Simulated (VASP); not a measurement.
# AgO (Pm-3m) in VASP: notebook, part 2 of 2

VASP 6.6.1.

## Step 3: Relaxation of cell and atoms, PBE

This run uses another cell than the first one, of 15.02 Å³/atom, 1.242 times its volume.

Contents of INCAR:

```
  PREC = Accurate
  ENCUT = 600
  EDIFF = 1E-6
  ISMEAR = -1
  SIGMA = 0.1
  LREAL = False
  LASPH = True
  NELM = 100
  ALGO = Normal
  ISIF = 3
  LWAVE = False
  LCHARG = False
  GGA = PE
  IBRION = 2
  NSW = 60
  EDIFFG = -0.01
```

Contents of KPOINTS:

```
Automatic mesh
0
Gamma
  6 6 6
```

Contents of POSCAR:

```
AgO
1.0
    3.1082690000      0.0000000000      0.0000000000
    0.0000000000      3.1082690000      0.0000000000
    0.0000000000      0.0000000000      3.1082690000
Ag O
1 1
Direct
    0.0000000000      0.0000000000      0.0000000000
    0.5000000000      0.5000000000      0.5000000000
```

Potentials or basis: VASP PAW PBE potentials, release 64 (Ag, O).

The run is started by

```
$ cat potpaw_PBE.64/Ag/POTCAR potpaw_PBE.64/O/POTCAR > POTCAR
$ mpirun -np 1 vasp_std > vasp.out
```

OUTCAR:

```text
PREC = Accurate
   ENCUT = 600
   EDIFF = 1E-6
   ISMEAR = -1
   LREAL = False
   LASPH = True
   NELM = 100
   ISIF = 3
   GGA = PE
   IBRION = 2
   NSW = 60
   EDIFFG = -0.01

 ion  position               nearest neighbor table
   1  0.000  0.000  0.000-   2 2.69   2 2.69   2 2.69   2 2.69   2 2.69   2 2.69   2 2.69   2 2.69

   2  0.500  0.500  0.500-   1 2.69   1 2.69   1 2.69   1 2.69   1 2.69   1 2.69   1 2.69   1 2.69

  LATTYP: Found a simple cubic cell.
 ALAT       =     3.1082690000

  Lattice vectors:

 A1 = (   3.1082690000,   0.0000000000,   0.0000000000)
 A2 = (   0.0000000000,   3.1082690000,   0.0000000000)
 A3 = (   0.0000000000,   0.0000000000,   3.1082690000)

Analysis of symmetry for initial positions (statically):
=====================================================================
 Subroutine PRICEL returns:
 Original cell was already a primitive cell.

 Routine SETGRP: Setting up the symmetry group for a
 simple cubic supercell.

 Subroutine GETGRP returns: Found 48 space group operations
 (whereof 48 operations were pure point group operations)
 out of a pool of 48 trial point group operations.

The static configuration has the point symmetry O_h .

Analysis of symmetry for dynamics (positions and initial velocities):
=====================================================================
 Subroutine PRICEL returns:
 Original cell was already a primitive cell.

 Routine SETGRP: Setting up the symmetry group for a
 simple cubic supercell.

 Subroutine GETGRP returns: Found 48 space group operations
 (whereof 48 operations were pure point group operations)
 out of a pool of 48 trial point group operations.

The dynamic configuration has the point symmetry O_h .

 Subroutine INISYM returns: Found 48 space group operations
 (whereof 48 operations are pure point group operations),
 and found     1 'primitive' translations

----------------------------------------------------------------------------------------

[... 102 lines left out ...]
   ISMEAR =    -1;   SIGMA  =   0.10  broadening in eV -4-tet -1-fermi 0-gaus
   EFERMI_NEDOS =   21; number of points for ismear=-14 and -15
   IALGO  =     38    algorithm
   IMIX   =      4    mixing-type and parameters
     AMIX     =   0.40;   BMIX     =  1.00
     AMIX_MAG =   1.60;   BMIX_MAG =  1.00
  volume/ion in A,a.u.               =      15.02       101.33
  Fermi-wavevector in a.u.,A,eV,Ry     =   1.354272  2.559203 24.953798  1.834052
  Thomas-Fermi vector in A             =   2.481457
   LORBIT       =      0    0 simple, 1 ext, 2 COOP (PROOUT), +10 PAW based schemes
   GGA     = PE    functional components
   LHFCALC =     F    Hartree Fock is set to
   AEXX    =    0.0000 exact exchange contribution
   IVDW    =     0    specifies the selected vdW correction
   LEPSILON=     F    determine dielectric tensor
   LRPA    =     F    only Hartree local field effects (RPA)
 conjugate gradient relaxation of ions
 non-spin polarized calculation
  energy-cutoff  :      600.00
  volume of cell :       30.03
 maximum number of plane-waves:      1024
 NGX is ok and might be reduce to    28
   NGX = 13   NGY = 13   NGZ = 13

--------------------------------------- Ionic step        1  -------------------------------------------

 number of electron      17.0000004 magnetization

 Free energy of the ion-electron system (eV)
  ---------------------------------------------------
  ext. energy  EPLUGINS =         0.00000000
  ---------------------------------------------------
  free energy    TOTEN  =        -6.71045817 eV

  energy without entropy =       -6.59593017  energy(sigma->0) =       -6.65319417

------------------------ aborting loop because EDIFF is reached ----------------------------------------

  FORCE on cell =-STRESS in cart. coord.  units (eV):
  Direction    XX          YY          ZZ          XY          YZ          ZX
  --------------------------------------------------------------------------------------
  -------------------------------------------------------------------------------------
  Total       -2.8858202     -2.8858202     -2.8858202      0.0000000      0.0000000      0.0000000
  in kB     -153.9657308   -153.9657308   -153.9657308      0.0000000      0.0000000      0.0000000
  external PRESSURE =    -153.9657308 kB  Pullay stress =       0.0000000 kB
[... 59 lines left out ...]
--------------------------------------- Ionic step        3  -------------------------------------------

 number of electron      16.9999996 magnetization

 Free energy of the ion-electron system (eV)
  ---------------------------------------------------
  ext. energy  EPLUGINS =         0.00000000
  ---------------------------------------------------
  free energy    TOTEN  =        -7.07331663 eV

  energy without entropy =       -6.97611340  energy(sigma->0) =       -7.02471502

 E-fermi :   5.9768     XC(G=0): -12.2478

 val. band max:        5.9501508582   @ k =   0.3333   0.3333   0.1667
 cond. band min:       5.9911734309   @ k =   0.3333   0.1667   0.1667
 fundamental gap:      0.0410225727
 Fermi energy:         5.9767896186

 k-point     1 :       0.0000    0.0000    0.0000
  band No.  band energies     occupation
      1     -11.7058      2.00000
      2       1.5412      2.00000
      3       1.5412      2.00000
      4       3.7800      2.00000
      5       3.7800      2.00000
      6       3.7800      2.00000
      7       4.5236      2.00000
      8       4.5236      2.00000
      9       4.5236      2.00000
     10       6.1697      0.25378
     11      22.2962      0.00000
     12      22.2962      0.00000
[... 312 lines left out ...]
  FREE ENERGIE OF THE ION-ELECTRON SYSTEM (eV)
  ---------------------------------------------------
  free  energy   TOTEN  =        -7.0733166331 eV

  energy  without entropy=       -6.9761133997  energy(sigma->0) =       -7.02471502

 reached required accuracy - stopping structural energy minimisation
```

OSZICAR:

```text
N       E                     dE             d eps       ncg     rms          rms(c)
DAV:   1     0.101471555278E+03    0.10147E+03   -0.94449E+03   488   0.145E+03
DAV:   2    -0.437914187284E+01   -0.10585E+03   -0.97186E+02   548   0.298E+02
DAV:   3    -0.886930585998E+01   -0.44902E+01   -0.44028E+01   512   0.653E+01
[... 24 lines left out ...]
DAV:   2    -0.707342441403E+01    0.16860E-02   -0.41892E-03   480   0.939E-01    0.126E-01
DAV:   3    -0.707333901574E+01    0.85398E-04   -0.31986E-04   480   0.226E-01    0.580E-02
DAV:   4    -0.707331654091E+01    0.22475E-04   -0.71741E-05   480   0.165E-01    0.552E-02
DAV:   5    -0.707331704702E+01   -0.50611E-06   -0.18098E-05   496   0.505E-02    0.585E-03
DAV:   6    -0.707331663312E+01    0.41390E-06   -0.98576E-07   252   0.106E-02
   3 F= -.70733166E+01 E0= -.70247150E+01  d E =-.362858E+00
```

CONTCAR:

```text
AgO
   1.00000000000000
     2.8887643140751758   -0.0000000000000000    0.0000000000000000
     0.0000000000000000    2.8887643140751758    0.0000000000000000
     0.0000000000000000    0.0000000000000000    2.8887643140751758
  Ag              O
     1     1
Direct
     0.0000000000000000    0.0000000000000000    0.0000000000000000
     0.5000000000000000    0.5000000000000000    0.5000000000000000

  0.00000000E+00  0.00000000E+00  0.00000000E+00
  0.00000000E+00  0.00000000E+00  0.00000000E+00
```

Wall time 15 s (1 thread of Intel Xeon Platinum 8559C (Emerald Rapids), shared host); peak memory 0.17 GiB.

Results:

```yaml
Free_energy: -7.0733 eV
Relaxed_volume: 12.05 Å³/atom
Relaxed_cell: a = 2.889 Å, b = 2.889 Å, c = 2.889 Å, α = 90.00°, β = 90.00°, γ = 90.00°
Space_group_after_relaxing_to_0.05_Å: Pm-3m (No. 221)
Energy_gained_by_relaxing: 181.4 meV/atom
Ionic_steps: 3
Pressure_after_relaxing: -0.1 GPa
Band_gap_on_the_k_mesh: none (metal or under the smearing width)
```

The path:
```
step  energy change (eV)  largest force (eV/Å)  pressure (GPa)  volume (Å³)
   1              0.0000                0.0000          -15.40        30.03
   2             -0.3627                0.0000           -0.42        24.19
   3             -0.3629                0.0000           -0.09        24.11
```

Final structure:
```
Ag O
1.0
     2.88876    0.00000    0.00000
     0.00000    2.88876    0.00000
     0.00000    0.00000    2.88876
Ag O
1 1
Cartesian
  0.0000 0.0000 0.0000
  1.4444 1.4444 1.4444
```

Caveat: the volume moved by over 15 % at a fixed basis, so the end points are rough; an odd number of electrons without spin polarisation forces a metal; a magnetic or distorted state may lie lower.

## Step 4: Single point, PBE

This run uses another cell than the first one, of 12.05 Å³/atom, 0.997 times its volume.

Contents of INCAR:

```
ALGO = Fast
EDIFF = 1E-6
ENCUT = 520
GGA = PE
ISIF = 2
ISMEAR = -1
LASPH = True
LCHARG = True
LELF = True
LREAL = False
LVHAR = True
LWAVE = False
NBANDS = 16
NELM = 80
PREC = Accurate
SIGMA = 0.1
```

Contents of KPOINTS:

```
Automatic mesh
0
Gamma
  6 6 6
  0.5 0.5 0.5
```

Contents of POSCAR:

```
AgO
1.0
    2.8882988713      0.0000000000      0.0000000000
    0.0000000000      2.8882988713      0.0000000000
    0.0000000000      0.0000000000      2.8882988713
Ag O
1 1
Direct
    0.0000000000      0.0000000000      0.0000000000
    0.5000000000      0.5000000000      0.5000000000
```

Potentials or basis: VASP PAW PBE potentials, release 64 (Ag, O).

The run is started by

```
$ cat potpaw_PBE.64/Ag/POTCAR potpaw_PBE.64/O/POTCAR > POTCAR
$ mpirun -np 1 vasp_std > vasp.out
```

OUTCAR:

```text
EDIFF = 1E-6
   ENCUT = 520
   GGA = PE
   ISIF = 2
   ISMEAR = -1
   LASPH = True
   LREAL = False
   NELM = 80
   PREC = Accurate

 ion  position               nearest neighbor table
   1  0.000  0.000  0.000-   2 2.50   2 2.50   2 2.50   2 2.50   2 2.50   2 2.50   2 2.50   2 2.50

   2  0.500  0.500  0.500-   1 2.50   1 2.50   1 2.50   1 2.50   1 2.50   1 2.50   1 2.50   1 2.50

  LATTYP: Found a simple cubic cell.
 ALAT       =     2.8882988713

  Lattice vectors:

 A1 = (   2.8882988713,   0.0000000000,   0.0000000000)
 A2 = (   0.0000000000,   2.8882988713,   0.0000000000)
 A3 = (   0.0000000000,   0.0000000000,   2.8882988713)

Analysis of symmetry for initial positions (statically):
=====================================================================
 Subroutine PRICEL returns:
 Original cell was already a primitive cell.

 Routine SETGRP: Setting up the symmetry group for a
 simple cubic supercell.

 Subroutine GETGRP returns: Found 48 space group operations
 (whereof 48 operations were pure point group operations)
 out of a pool of 48 trial point group operations.

The static configuration has the point symmetry O_h .

Analysis of symmetry for dynamics (positions and initial velocities):
=====================================================================
 Subroutine PRICEL returns:
 Original cell was already a primitive cell.

 Routine SETGRP: Setting up the symmetry group for a
 simple cubic supercell.

 Subroutine GETGRP returns: Found 48 space group operations
 (whereof 48 operations were pure point group operations)
 out of a pool of 48 trial point group operations.

The dynamic configuration has the point symmetry O_h .

 Subroutine INISYM returns: Found 48 space group operations
 (whereof 48 operations are pure point group operations),
 and found     1 'primitive' translations

[... 96 lines left out ...]
   IALGO  =     68    algorithm
   IMIX   =      4    mixing-type and parameters
     AMIX     =   0.40;   BMIX     =  1.00
     AMIX_MAG =   1.60;   BMIX_MAG =  1.00
  volume/ion in A,a.u.               =      12.05        81.30
  Fermi-wavevector in a.u.,A,eV,Ry     =   1.457412  2.754109 28.899451  2.124050
  Thomas-Fermi vector in A             =   2.574216
   LORBIT       =      0    0 simple, 1 ext, 2 COOP (PROOUT), +10 PAW based schemes
   GGA     = PE    functional components
   LHFCALC =     F    Hartree Fock is set to
   AEXX    =    0.0000 exact exchange contribution
   IVDW    =     0    specifies the selected vdW correction
   LEPSILON=     F    determine dielectric tensor
   LRPA    =     F    only Hartree local field effects (RPA)
 non-spin polarized calculation
 RMM-DIIS sequential band-by-band and
  energy-cutoff  :      520.00
  volume of cell :       24.09
 maximum number of plane-waves:       660
 NGX is ok and might be reduce to    24
   NGX = 11   NGY = 11   NGZ = 11

 number of electron      16.9999994 magnetization

 Free energy of the ion-electron system (eV)
  ---------------------------------------------------
  ext. energy  EPLUGINS =         0.00000000
  ---------------------------------------------------
  free energy    TOTEN  =        -7.07245941 eV

  energy without entropy =       -6.99611534  energy(sigma->0) =       -7.03428738

 E-fermi :   5.9763     XC(G=0): -12.2523

 val. band max:        5.9680954875   @ k =   0.4167   0.2500   0.0833
 cond. band min:       6.1113189090   @ k =   0.4167   0.4167   0.2500
 fundamental gap:      0.1432234216
 Fermi energy:         5.9762651107

 k-point     1 :       0.0833    0.0833    0.0833
  band No.  band energies     occupation
      1     -11.5696      2.00000
      2       1.5910      2.00000
      3       1.5910      2.00000
      4       2.9246      2.00000
      5       3.4592      2.00000
      6       3.4592      2.00000
[... 167 lines left out ...]
      3       0.3417      2.00000
      4       0.6276      2.00000
      5       4.1649      2.00000
      6       4.1649      2.00000
[... 8 lines left out ...]
     15      25.8637      0.00000
     16      25.9945      0.00000

------------------------ aborting loop because EDIFF is reached ----------------------------------------

  FORCE on cell =-STRESS in cart. coord.  units (eV):
  Direction    XX          YY          ZZ          XY          YZ          ZX
  --------------------------------------------------------------------------------------
  -------------------------------------------------------------------------------------
  Total       -0.0554679     -0.0554679     -0.0554679      0.0000000      0.0000000      0.0000000
  in kB       -3.6882965     -3.6882965     -3.6882965      0.0000000      0.0000000      0.0000000
  external PRESSURE =      -3.6882965 kB  Pullay stress =       0.0000000 kB

 VOLUME and BASIS-vectors are now :
 -----------------------------------------------------------------------------
  energy-cutoff  :      520.00
  volume of cell :       24.09
      direct lattice vectors                 reciprocal lattice vectors
     2.888298871  0.000000000  0.000000000     0.346224558  0.000000000  0.000000000
     0.000000000  2.888298871  0.000000000     0.000000000  0.346224558  0.000000000
     0.000000000  0.000000000  2.888298871     0.000000000  0.000000000  0.346224558

 POSITION                                       TOTAL-FORCE (eV/Angst)
 -----------------------------------------------------------------------------------
      0.00000      0.00000      0.00000         0.000000      0.000000      0.000000
      1.44415      1.44415      1.44415         0.000000      0.000000      0.000000
 -----------------------------------------------------------------------------------
    total drift:                                0.000000      0.000000     -0.000000

  FREE ENERGIE OF THE ION-ELECTRON SYSTEM (eV)
  ---------------------------------------------------
  free  energy   TOTEN  =        -7.0724594109 eV

  energy  without entropy=       -6.9961153398  energy(sigma->0) =       -7.03428738
```

stdout:

```text
POSCAR found type information on POSCAR AgO
 POSCAR found :  2 types and       2 ions
 scaLAPACK will be used
 LDA part: xc-table for (Slater+PW92), standard interpolation
 POSCAR, INCAR and KPOINTS ok, starting setup
 FFT: planning ... GRIDC
 FFT: planning ... GRID_SOFT
 FFT: planning ... GRID
 WAVECAR not read
 entering main loop
```

Wall time 4.4 s (1 thread of Intel Xeon Platinum 8559C (Emerald Rapids), shared host); peak memory 0.13 GiB.

What came out:

| Quantity | Value |
| --- | --- |
| Free energy | -7.0725 eV |
| Pressure | -0.4 GPa |
| Band gap on the k mesh | none (metal or under the smearing width) |

Levels at points of the mesh, in eV from the Fermi level:
| k point | band 7 | band 8 | band 9 | band 10 | band 11 | band 12 |
| --- | --- | --- | --- | --- | --- | --- |
| (0.08, 0.08, 0.08) | -1.59 | -1.19 | -1.19 | 1.62 | 15.19 | 15.19 |

Caveat: the k mesh is coarse (spacing up to 0.36 Å⁻¹), so the values aren't converged; an odd number of electrons without spin polarisation forces a metal; a magnetic or distorted state may lie lower.

## Step 5: Relaxation of cell and atoms, PBE

This run uses another cell than the first one, of 15.02 Å³/atom, 1.242 times its volume.

Contents of INCAR:

```
ALGO = Fast
EDIFF = 1E-7
EDIFFG = -0.01
ENCUT = 600
GGA = PE
IBRION = 2
ISIF = 3
ISMEAR = -1
LASPH = True
LCHARG = False
LREAL = False
LWAVE = False
NELM = 60
NSW = 60
PREC = Accurate
SIGMA = 0.1
```

KPOINTS is that of step 4.

Contents of POSCAR:

```
AgO
1.0
    3.1082690000      0.0000000000      0.0000000000
    0.0000000000      3.1082690000      0.0000000000
    0.0000000000      0.0000000000      3.1082690000
Ag O
1 1
Direct
    0.0000000000      0.0000000000      0.0000000000
    0.5000000000      0.5000000000      0.5000000000
```

The run is started by

```
$ cat potpaw_PBE.64/Ag/POTCAR potpaw_PBE.64/O/POTCAR > POTCAR
$ mpirun -np 1 vasp_std > vasp.out
```

It took 14 s on 1 thread of Intel Xeon Platinum 8559C (Emerald Rapids), shared host; peak memory 0.16 GiB.

It converged, with:

* Free energy: -7.0827 eV
* Relaxed volume: 12.01 Å³/atom
* Relaxed cell: a = 2.885 Å, b = 2.885 Å, c = 2.885 Å, α = 90.00°, β = 90.00°, γ = 90.00°
* Space group after relaxing (to 0.05 Å): Pm-3m (No. 221)
* Energy gained by relaxing: 186.5 meV/atom
* Ionic steps: 3
* Pressure after relaxing: 0.0 GPa
* Band gap on the k mesh: none (metal or under the smearing width)

Step by step:
| step | energy change (eV) | largest force (eV/Å) | pressure (GPa) | volume (Å³) |
| --- | --- | --- | --- | --- |
| 1 | 0.0000 | 0.0000 | -15.46 | 30.03 |
| 2 | -0.3727 | 0.0000 | -0.78 | 24.16 |
| 3 | -0.3730 | 0.0000 | 0.01 | 24.02 |

Final structure:
```yaml
crystal:
  lattice:
    - [2.88529, 0.00000, 0.00000]
    - [0.00000, 2.88529, 0.00000]
    - [0.00000, 0.00000, 2.88529]
  atoms:
    - { symbol: Ag, position: [0.00000, 0.00000, 0.00000] }
    - { symbol: O, position: [0.50000, 0.50000, 0.50000] }
```

Levels at points of the mesh, in eV from the Fermi level:
| k point | band 5 | band 6 | band 7 | band 8 | band 9 | band 10 | band 11 | band 12 |
| --- | --- | --- | --- | --- | --- | --- | --- | --- |
| (0.08, 0.08, 0.08) | -2.52 | -2.52 | -1.59 | -1.19 | -1.19 | 1.63 | 15.22 | 15.22 |

Caveat: the volume moved by over 15 % at a fixed basis, so the end points are rough; an odd number of electrons without spin polarisation forces a metal; a magnetic or distorted state may lie lower.

## Step 6: The runs side by side

```csv
task,cell,k mesh,cutoff (eV),mesh quality,gap on the mesh (eV),pressure (GPa),relaxed volume (Å³/atom)
single point,"Pm-3m, 12.09 Å³/atom",6 × 6 × 6,520,coarse,none,-0.4,-
relaxation of cell and atoms,relaxed,6 × 6 × 6,600,not flagged,none,-0.1,12.05
single point,"Pm-3m, 12.05 Å³/atom","6 × 6 × 6, shifted",520,coarse,none,-0.4,-
relaxation of cell and atoms,relaxed,"6 × 6 × 6, shifted",600,not flagged,none,0.0,12.01
```

Alike in all rows: level PBE; potentials or basis VASP PAW PBE potentials, release 64 (Ag, O); no spin polarisation; smearing fermi-dirac 0.1 eV.

Caveats: some runs use coarse meshes; an odd number of electrons without spin polarisation forces a metal; a magnetic or distorted state may lie lower; the volume moved by over 15 % at a fixed basis, so the end points are rough (some runs).

Absolute energies hang on the potentials; compare differences alone.
